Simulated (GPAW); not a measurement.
NbTe2:

```
CELL_PARAMETERS angstrom
4.06290 0.00000 0.00000
-2.03145 3.51857 0.00000
0.00000 0.00000 6.55430
ATOMIC_POSITIONS crystal
Nb 0.00000 0.00000 0.00000
Te 0.33333 0.66667 0.25200
Te 0.66667 0.33333 0.74800
```

Measurements of this composition are mostly on another form, of space group No. 12.

Base run:

- Program: GPAW 26.7.0
- Functional: PBEsol
- Potentials or basis: PAW data sets generated in the run's folder for this functional
- Cutoff: 600 eV
- Basis: pw
- k mesh: 5 × 5 × 3
- Occupations: gaussian, width 0.05 eV
- Spin: collinear spin, ferromagnetic start
- Starting moments: [0.5, 0.0, 0.0] μB
- Hubbard terms: Nb d U = 8 eV

Its results: band gap on the k mesh none (metal or under the smearing width); pressure 7.4 GPa; net moment 2.96 μB per cell; largest force 1.752 eV/Å.

Task: The run is repeated on the same cell with these changes: hubbard terms from Nb d U = 8 eV to none. What comes out?

Result: Band gap on the k mesh none (metal or under the smearing width); pressure -7.0 GPa; net moment 0.00 μB per cell; largest force 0.012 eV/Å.

Caveats: this functional lacks dispersion, which binds the layers, so the pressure and a relaxed spacing across them are unreliable; the U is typed as a test and isn't derived for this compound (some runs); forces of over 1 eV/Å show positions far from the minimum, so gaps and moduli don't describe the material at rest (some runs).

Wall times with 3 atoms in the input: PBEsol single point, 80 s; PBEsol+U single point, 7.2 min. They ran on one thread of Arm Neoverse N1. The times give a sense of scale, and aren't a controlled comparison. The hosts were shared with other jobs.
